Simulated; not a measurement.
# NaTaGeO5, a known structure type with other elements, at an estimated volume

```
CELL_PARAMETERS angstrom
3.52600 4.71871 -0.00533
3.55222 -4.73884 0.08592
3.14119 0.05960 -6.96593
ATOMIC_POSITIONS crystal
Na 0.31613 0.66536 0.25135
Na 0.67822 0.32652 0.74562
Ta 0.99536 0.00613 0.00477
Ta 0.01500 0.99630 0.50059
Ge 0.31885 0.67998 0.74981
Ge 0.68584 0.32780 0.24077
O 0.06563 0.93574 0.24377
O 0.93644 0.06398 0.74861
O 0.63844 0.76231 0.58941
O 0.23842 0.36546 0.91969
O 0.36977 0.25301 0.40994
O 0.75340 0.63499 0.09076
O 0.29951 0.88893 0.89476
O 0.10135 0.69621 0.61875
O 0.69397 0.11349 0.11213
O 0.89923 0.30428 0.38488
```

The numbers come from plane-wave PAW DFT: r2SCAN, no spin polarisation, 500 eV, 4×4×3 (shifted by 0, 0.5, 0.5 steps) k points, fermi-dirac occupations (width 0.0363 eV). Nothing was relaxed.

Question: What is the formation energy?

Answer: -2.36 eV an atom against the elements' usual phases (free molecules for gases, crystals otherwise, with no correction for O₂ or N₂), so it is bound against them; other compounds may still compete. Relaxing would lower it.

Question: What do density and ELF say about some of the short contacts?

Answer: Ge–O at 1.78 Å: least valence density 1.01 e/Å³ and ELF 0.46 there. Ta–O at 1.95 Å: least valence density 0.94 e/Å³ and ELF 0.26 there. Na–O at 2.46 Å: least valence density 0.10 e/Å³ and ELF 0.02 there, a closed-shell (ionic or weak) contact. These are pseudo-fields; inside the PAW spheres they differ from the all-electron ones.

Question: Is the cell too large or too small?

Answer: The pressure is -18.6 GPa (compression positive), so with the atoms held at these fractions the cell would first shrink; the forces are large, so a full relaxation may end otherwise. The principal stresses -21.7, -18.9, -15.2 GPa differ, so its shape would change too.

Question: Give the Bader charges.

Answer: Bader charges in e: Na +0.91, Ta +3.05, Ge +2.39, O -1.29 to -1.24. In the mean Ta gives up most and O takes most.

Question: Which atom feels the largest force, and which way?

Answer: The largest is on Ge6: 1.93 eV/Å, components (1.02, 0.51, -1.55). It makes 126° with the line to a nearest neighbour, O15 at 1.78 Å.

Question: What is the character of the valence top and the conduction bottom?

Answer: Within 0.7 eV of the edges, the states project mainly on O p (96 %) below the gap and on Ta d (66 %) and O p (14 %) above it.

Question: Metal or insulator? Give the gap.

Answer: The gap on the k mesh is 3.23 eV; the mesh may miss the band edges, so the true gap of this level can be smaller.

Origin: a known structure type with other elements, at an estimated volume, so it need not be a known compound. Caveats: an odd or shifted mesh can miss the band edges, so this level's true gap may be smaller; atoms or cell far from equilibrium.

Cost: the run behind this (16 atoms in its input) took 4.5 min of wall time on one thread (processor not recorded). The program was a development build.
